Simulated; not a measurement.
Level of theory: DFT PBE, scalar-relativistic, plane waves, PAW. All cells share a 420 eV cutoff and Γ-centred k meshes spaced at most about 0.3 Å⁻¹ (2π included). No spin polarisation.

Each guess is relaxed in cell and atoms at zero pressure, on a coarse mesh first where it starts far from rest and then on a converged one. The steps can't lower the symmetry of the start, but it can rise. Energies are static (0 K, no zero-point motion).

Two unrelaxed guesses for ZnCd₂S₃:

A.

```
Zn Cd S
1.0
    -1.98872    1.98872    8.43744
     1.98872   -1.98872    8.43744
     1.98872    1.98872   -8.43744
Zn Cd S
1 2 3
Direct
  0.00000 0.00000 0.00000
  0.66667 0.66667 0.00000
  0.33333 0.33333 0.00000
  0.75000 0.25000 0.50000
  0.41667 0.91667 0.50000
  0.08333 0.58333 0.50000
```

B.

```
Zn Cd S
1.0
     3.97638    0.00000    0.00000
    -1.98819    3.44364    0.00000
     0.00000    0.00000   19.49592
Zn Cd S
2 4 6
Cartesian
  0.0000 0.0000 0.0000
  0.0000 0.0000 9.7480
  0.0000 2.2958 3.2494
  1.9882 1.1479 12.9973
  1.9882 1.1479 6.4986
  0.0000 2.2958 16.2465
  0.0000 0.0000 2.4370
  0.0000 0.0000 12.1850
  0.0000 2.2958 5.6864
  1.9882 1.1479 15.4343
  1.9882 1.1479 8.9356
  0.0000 2.2958 18.6835
```

**Question.** Where do they end, and which end is lower?

**Answer.** A ends lower, by 13 meV/atom. A: I-4m2 at 22.2 Å³/atom → I-4m2 at 23.9 Å³/atom; B: P6_3mc at 22.2 Å³/atom → P6_3mc at 24.0 Å³/atom. Counting S atoms around Cd and Zn (those within 1.25 times the shortest such distance or 1.15 times the sum of covalent radii), the end of A and the end of B both have Zn 4, Cd 4. End of A. Conventional cell: a = 4.055 Å, c = 17.464 Å. Zn is surrounded by 4 S at 2.39 Å; Cd is surrounded by 4 S at 2.55 Å; around S on a site of symmetry -4m2 lie 4 Cd at 2.55 Å; 1 more site not described. End of B. Conventional cell: a = 4.067 Å, c = 20.125 Å. Around Zn lie 4 S at 2.35–2.45 Å; around Cd on its first site lie 4 S at 2.53–2.55 Å; S on its first site has 1 Zn at 2.35 Å and 3 Cd at 2.53 Å; 3 more sites not described.

Ends held by symmetry can be saddle points. Neither end is the lowest form computed: that has Zn and Cd ordered on wurtzite sites, space group Cmc2_1 (No. 36) and lies 11 meV/atom below the better end. Some candidate types were left out of the draw beforehand, so a known form may be missing.
